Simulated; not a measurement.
**Energy ranking of Zr7B structures**

The calculation used DFT PBE, scalar-relativistic, plane waves, PAW. Settings: cutoff 420 eV, Γ-centred meshes spaced at most about 0.3 Å⁻¹, and about 0.25 Å⁻¹ or finer for metals (2π included), Gaussian smearing. No spin polarisation.

The zero of energy is the elements' standard structures at the same level; no fitted shifts are applied.

Temperature and zero-point effects are left out. Larger cells and other orderings weren't all tried, so the list isn't exhaustive.

Invented guesses were relaxed alike, and ends that match in structure were merged. ΔE counts from the first row. Coordination counts Zr atoms around B (those within 1.25 times the shortest such distance or 1.15 times the sum of covalent radii).

```json
{"#": "1", "reached from": "a cell proposed by chemical analogy", "type and space group": "P-3m1 (No. 164)", "atoms": "8", "Å³/atom": "21.7", "coordination": "B 6", "ΔE (meV/atom)": "0", "gap on mesh (eV)": "0.00"}
{"#": "2", "reached from": "a cell proposed by chemical analogy", "type and space group": "R-3 (No. 148)", "atoms": "8", "Å³/atom": "21.8", "coordination": "B 6", "ΔE (meV/atom)": "29", "gap on mesh (eV)": "0.00"}
{"#": "3", "reached from": "a cell proposed by chemical analogy", "type and space group": "P-6m2 (No. 187)", "atoms": "8", "Å³/atom": "21.7", "coordination": "B 6", "ΔE (meV/atom)": "103", "gap on mesh (eV)": "0.00"}
{"#": "4", "reached from": "random cell", "type and space group": "R-3m (No. 166)", "atoms": "8", "Å³/atom": "22.3", "coordination": "B 6", "ΔE (meV/atom)": "115", "gap on mesh (eV)": "0.00"}
```

The lowest: Space group P-3m1 (No. 164), trigonal, a = 3.306 Å, c = 18.326 Å. Around Zr on a site of symmetry 3m lie 3 B at 2.34 Å and 12 Zr at 3.31–3.34 Å; around Zr on a second site of symmetry 3m lie 12 Zr at 3.15–3.34 Å; Zr on a third site of symmetry 3m is surrounded by 12 Zr at 3.15–3.31 Å; Zr on a site of symmetry -3m has 12 Zr at 3.19–3.31 Å; B is surrounded by 6 Zr at 2.34 Å. Its energy over the elements is −0.06 eV/atom. A negative formation energy is needed for stability but isn't enough: competing phases decide. An observed structure of this formula, if there is one, may be missing.

```yaml
crystal:
  lattice:
    - [3.30602, 0.00000, 0.00000]
    - [-1.65301, 2.86309, 0.00000]
    - [0.00000, 0.00000, 18.32633]
  atoms:
    - { symbol: Zr, position: [0.66667, 0.33333, 0.92581] }
    - { symbol: Zr, position: [0.33333, 0.66667, 0.07419] }
    - { symbol: Zr, position: [0.66667, 0.33333, 0.22389] }
    - { symbol: Zr, position: [0.33333, 0.66667, 0.36039] }
    - { symbol: Zr, position: [0.33333, 0.66667, 0.77611] }
    - { symbol: Zr, position: [0.66667, 0.33333, 0.63961] }
    - { symbol: Zr, position: [0.00000, 0.00000, 0.50000] }
    - { symbol: B, position: [0.00000, 0.00000, 0.00000] }
```

The second: Space group R-3 (No. 148), trigonal, a = 8.658 Å, c = 8.052 Å. Zr on a site of symmetry 1 has 1 B at 2.34 Å and 12 Zr at 3.21–3.37 Å; Zr on a site of symmetry -3 has 12 Zr at 3.22–3.30 Å; B is surrounded by 6 Zr at 2.34 Å. Counting Zr atoms around B, the first and the second both have B 6. Cells relaxed within their symmetry can be saddle points. Some candidate types were left out of the draw beforehand, so a known form may be missing.
